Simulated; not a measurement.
The calculation used DFT PBE, scalar-relativistic, plane waves, PAW. All cells share a 420 eV cutoff and Γ-centred k meshes spaced at most about 0.3 Å⁻¹ (about 0.25 or finer for metals, 2π included). No spin polarisation.

The zero of energy is the elements' standard structures at the same level; no fitted shifts are applied.

These are static total energies at zero pressure. The comparison covers the computed candidates alone. The reference form of Se is held partly by dispersion forces, which this level lacks.

A search for Ti2SiSe2 gave 4 distinct relaxed structures. Coordination counts Se or Si atoms around Ti (for each partner element, those within 1.25 times its shortest distance or 1.15 times the sum of covalent radii, where it is the nearest in units of that sum or under 1.3; a plus sign parts groups by distance over the sum of covalent radii). Cells relaxed within their symmetry can be saddle points.

Question: What is the best candidate for Ti2SiSe2?

Answer: The one with space group P4/mbm (No. 127), reached from: Er2InPd2 type (P4/mbm). It has a = 7.364 Å, c = 3.166 Å, 17.2 Å³/atom, no gap on the mesh. Around Ti lie 6 Se at 2.65–2.69 Å, 3 Ti at 3.17–3.22 Å and 4 Si at 3.20 Å; Si has 4 Se at 2.84 Å, 2 Si at 3.17 Å and 8 Ti at 3.20 Å; Se has 6 Ti at 2.65–2.69 Å, 2 Si at 2.84 Å, 1 Se at 2.94 Å and 2 Se at 3.17 Å. Its energy over the elements is −0.37 eV/atom. Whether it is stable depends on the other phases of the system, which aren't compared here. An observed structure of this formula, if there is one, may be missing.

Space group P4/mbm (No. 127). a = 7.364 Å, b = 7.364 Å, c = 3.166 Å, α = 90.00°, β = 90.00°, γ = 90.00°
```csv
atom,site,symmetry,x,y,z
Ti,4h,m.2m,0.8452,0.3452,0.5000
Si,2a,4/m..,0.0000,0.0000,0.0000
Se,4g,m.2m,0.1411,0.3589,0.0000
```

Question: How much higher is the P6/mmm structure with 27.7 Å³/atom and coordination Ti 1 (reached from: random cell)?

Answer: 1.46 eV/atom. It has no gap on its mesh.

Question: How much higher is the I4/mmm structure with 19.0 Å³/atom and coordination Ti 4+4 (reached from: TbNi2Ge2 type (I4/mmm))?

Answer: 13 meV/atom. It has no gap on its mesh. It holds Se–Se pairs (shortest 2.64 Å).
